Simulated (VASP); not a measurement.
Crystal: SiTe2.

```
CELL_PARAMETERS angstrom
1.92866 1.11351 6.04128
-1.92866 1.11351 6.04128
0.00000 -2.22702 6.04128
ATOMIC_POSITIONS crystal
Si 0.99877 0.99877 0.99877
Te 0.43083 0.43083 0.43083
Te 0.23707 0.23707 0.23707
```

The cell was built by a generator and needn't be a form met in nature.

Base run:

| Quantity | Value |
| --- | --- |
| Program | VASP 6.6.1 |
| Functional | PBE |
| Potentials or basis | VASP PAW PBE potentials, release 64 (Si, Te) |
| Cutoff | 520 eV |
| k mesh | 6 × 6 × 6 |
| Occupations | fermi-dirac, width 0.02 eV |
| Spin | no spin polarisation |

Its results: band gap on the k mesh none (metal or under the smearing width); pressure 1.1 GPa; largest force 0.066 eV/Å.

**Question.** The run is repeated on the same cell with these changes: functional from PBE to HSE06; k mesh from 6 × 6 × 6 to 4 × 4 × 4. What comes out?

**Answer.** Band gap on the k mesh none (metal or under the smearing width); pressure -0.3 GPa; largest force 0.146 eV/Å.

Several settings changed at once, so the effect can't be laid on one alone.

Caveats: some runs use coarse meshes; the PAW data sets were made with another functional, which shifts forces and pressure a little (some runs).

Not every run made on this cell is shown here.

Wall time of the runs with 3 atoms in the input: PBE single point, 41 s; HSE06 single point, 29 min. They ran on one MPI rank of Intel Xeon Platinum 8375C (Ice Lake). Launch command: `mpirun -np 1 vasp_std > vasp.out`. This isn't a like-for-like benchmark. The hosts were shared with other jobs, which can slow a run.
